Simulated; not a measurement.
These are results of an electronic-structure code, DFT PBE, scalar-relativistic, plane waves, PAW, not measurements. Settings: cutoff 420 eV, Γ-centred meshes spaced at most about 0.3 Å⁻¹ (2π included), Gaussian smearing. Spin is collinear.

Temperature and zero-point effects are left out.

Two relaxed structures of AlAuC₆N₆:

1. (parallel moments up to 1.0 μB)

```xyz
14
Lattice="0.0000 5.4358 5.4358 5.4358 0.0000 5.4358 5.4358 5.4358 0.0000" Properties=species:S:1:pos:R:3 pbc="T T T"
Al    0.0000    0.0000    0.0000
C     2.0924    5.4358    5.4358
C     5.4358    2.0924    5.4358
C     5.4358    5.4358    2.0924
C     8.7793    5.4358    5.4358
C     5.4358    8.7793    5.4358
C     5.4358    5.4358    8.7793
Au    5.4358    5.4358    5.4358
N     3.2557    5.4358    5.4358
N     5.4358    3.2557    5.4358
N     5.4358    5.4358    3.2557
N     7.6159    5.4358    5.4358
N     5.4358    7.6159    5.4358
N     5.4358    5.4358    7.6159
```

2. (parallel moments up to 0.8 μB)

```xyz
14
Lattice="0.0000 5.3623 5.3623 5.3623 0.0000 5.3623 5.3623 5.3623 0.0000" Properties=species:S:1:pos:R:3 pbc="T T T"
Al    5.3623    5.3623    5.3623
C     2.2236    5.3623    5.3623
C     5.3623    2.2236    5.3623
C     5.3623    5.3623    2.2236
C     8.5009    5.3623    5.3623
C     5.3623    8.5009    5.3623
C     5.3623    5.3623    8.5009
Au    0.0000    0.0000    0.0000
N     3.3860    5.3623    5.3623
N     5.3623    3.3860    5.3623
N     5.3623    5.3623    3.3860
N     7.3386    5.3623    5.3623
N     5.3623    7.3386    5.3623
N     5.3623    5.3623    7.3386
```

Question: Which placement of the atoms is lower in energy, and by how much?

Answer: Cell 2 is lower, by 196 meV/atom. The two share one framework of sites and differ in which element sits where. Cell 1 has space group Fm-3m (No. 225), 22.9 Å³/atom and a gap of 0.59 eV on its mesh; cell 2 has space group Fm-3m (No. 225), 22.0 Å³/atom and a gap of 0.59 eV. The shortest distance is 1.16 Å (C–N) in cell 1 and 1.16 Å (C–N) in cell 2. The denser one is the lower, and pressure would at first widen the difference. Even the lower one lies +0.44 eV/atom against the reference forms of the elements (uncorrected), so neither is stable at this level. In cell 1, around Al lie 6 C at 2.09 Å; around C lie 1 N at 1.16 Å and 1 Al at 2.09 Å; Au is surrounded by 6 N at 2.18 Å; N is surrounded by 1 C at 1.16 Å and 1 Au at 2.18 Å. In cell 2, Al is surrounded by 6 N at 1.98 Å; C has 1 N at 1.16 Å and 1 Au at 2.22 Å; around Au lie 6 C at 2.22 Å; N has 1 C at 1.16 Å and 1 Al at 1.98 Å. Both come from invented guesses.

Spin–orbit coupling, which can matter for Au, is left out. Kohn–Sham gaps at this level usually fall short of measured ones. Another magnetic order may lie lower. Cells relaxed within their symmetry can be saddle points.
